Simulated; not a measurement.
The calculation used an electronic-structure code, DFT PBE, scalar-relativistic, plane waves, PAW. All cells share a 420 eV cutoff and Γ-centred k meshes spaced at most about 0.3 Å⁻¹ (2π included). No spin polarisation in the final relaxations.

All energies are static (0 K, no zero-point motion).

Two relaxed structures of B₂O₃:

1.

Space group Cc (No. 9). a = 8.949 Å, b = 8.251 Å, c = 11.357 Å, α = 90.00°, β = 90.26°, γ = 90.00°
| atom | site | symmetry | x | y | z |
| --- | --- | --- | --- | --- | --- |
| B | 4a | 1 | 0.3769 | 0.7678 | 0.9973 |
| B | 4a | 1 | 0.1719 | 0.9791 | 0.0053 |
| B | 4a | 1 | 0.4705 | 0.4353 | 0.6493 |
| B | 4a | 1 | 0.4838 | 0.4300 | 0.3486 |
| O | 4a | 1 | 0.3143 | 0.9188 | 0.0044 |
| O | 4a | 1 | 0.3749 | 0.6729 | 0.0975 |
| O | 4a | 1 | 0.4330 | 0.7159 | 0.8921 |
| O | 4a | 1 | 0.1131 | 0.0317 | 0.1096 |
| O | 4a | 1 | 0.0931 | 0.9778 | 0.9005 |
| O | 4a | 1 | 0.9193 | 0.0156 | 0.7465 |

2.

Space group P4_2/mmc (No. 131). a = 6.415 Å, b = 6.415 Å, c = 12.754 Å, α = 90.00°, β = 90.00°, γ = 90.00°
```json
{"atom": "B", "site": "4j", "symmetry": "m2m.", "x": "0.2886", "y": "0.0000", "z": "0.0000"}
{"atom": "B", "site": "4g", "symmetry": "2mm.", "x": "0.0000", "y": "0.0000", "z": "0.3560"}
{"atom": "O", "site": "2d", "symmetry": "mmm.", "x": "0.5000", "y": "0.0000", "z": "0.0000"}
{"atom": "O", "site": "8o", "symmetry": ".m.", "x": "0.1913", "y": "0.0000", "z": "0.9042"}
{"atom": "O", "site": "2e", "symmetry": "-4m2", "x": "0.0000", "y": "0.0000", "z": "0.2500"}
```

Question: Which would you expect to be lower, and how large is the difference?

Answer: Cell 1 is lower, by 20 meV/atom. Cell 1 has space group Cc (No. 9), 21.0 Å³/atom and a gap of 5.44 eV on its mesh; cell 2 has space group P4_2/mmc (No. 131), 26.2 Å³/atom and a gap of 4.93 eV. Counting O atoms around B (those within 1.25 times the shortest such distance or 1.15 times the sum of covalent radii), cell 1 and cell 2 both have B 3. The denser one is the lower, and pressure would at first widen the difference. Both come from invented guesses. The part of the Crystallography Open Database at hand lists B2O3 in space groups No. 36, 144, 152; no cell shown has one of them.

Kohn–Sham gaps at this level usually fall short of measured ones. Cells relaxed within their symmetry can be saddle points. The Cc cell of B2O3 came from shaking the P4_2/mmc one.

Of two of the runs behind this (PBE cell relaxation; inputs of 20 atoms), the shorter took 1.9 min of wall time and the longer 4.1 min, on one thread of Intel Xeon Platinum 8488C (Sapphire Rapids). Launch command: `dft run input.yaml --threads 1 --pin off --max-ram 2560MiB --backend cpu --events-out ev --progress --plain --runs-dir out`. The hosts were shared, and the program was a development build.
